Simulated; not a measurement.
Theory: DFT PBE, scalar-relativistic, plane waves, PAW. Settings: cutoff 420 eV, Γ-centred meshes spaced at most about 0.3 Å⁻¹, and about 0.25 Å⁻¹ or finer for metals (2π included), Gaussian smearing. No spin polarisation in the final relaxations.

All energies are static (0 K, no zero-point motion).

Compare these two cells of Al₃Cu, each relaxed at this level.

A.

```
Al Cu
1.0
     2.81747    0.00000    0.00000
    -1.40874    2.44000    0.00000
     0.00000    0.00000    8.84865
Al Cu
3 1
Direct
  0.33333 0.66667 0.00000
  0.66667 0.33333 0.26895
  0.66667 0.33333 0.73105
  0.33333 0.66667 0.50000
```

B.

```
Al Cu
1.0
     2.74493   -3.89625    0.00000
     2.74493    3.89625    0.00000
     0.00000    0.00000    2.82675
Al Cu
3 1
Direct
  0.00000 0.50000 0.00000
  0.50000 0.00000 0.00000
  0.50000 0.50000 0.50000
  0.00000 0.00000 0.50000
```

Task: Which would you expect to be lower, and how large is the difference?

Result: B is lower, by 28 meV/atom. A has Al and Cu ordered on hcp sites, space group P-6m2 (No. 187), 15.2 Å³/atom and no gap on its mesh; B has Al and Cu ordered on fcc sites, space group Cmmm (No. 65), 15.1 Å³/atom and no gap. In A, around Al on a site of symmetry -6m2 lie 12 Al at 2.82–2.88 Å; around Al on a site of symmetry 3m lie 3 Cu at 2.61 Å and 9 Al at 2.82–2.88 Å; Cu is surrounded by 6 Al at 2.61 Å and 6 Cu at 2.82 Å. In B, Al on a site of symmetry 2/m is surrounded by 8 Al at 2.74–2.83 Å and 4 Cu at 2.77 Å; Al on a site of symmetry mmm has 2 Cu at 2.74 Å and 10 Al at 2.77–2.83 Å; Cu is surrounded by 10 Al at 2.74–2.77 Å and 2 Cu at 2.83 Å. Both come from invented guesses. A third cell relaxed alike, in R-3m, lies 8 meV/atom below the lower of the two.

Cells relaxed within their symmetry can be saddle points.

Timing: 3 of the runs behind this (PBE cell relaxation; inputs of 4 atoms) took 49 to 96 s of wall time each, on one thread of Intel Xeon Platinum 8488C (Sapphire Rapids). Launch command: `dft run input.yaml --threads 1 --pin off --max-ram 2560MiB --backend cpu --events-out ev --progress --plain --runs-dir out`. The hosts were shared with other jobs. The program was a development build.
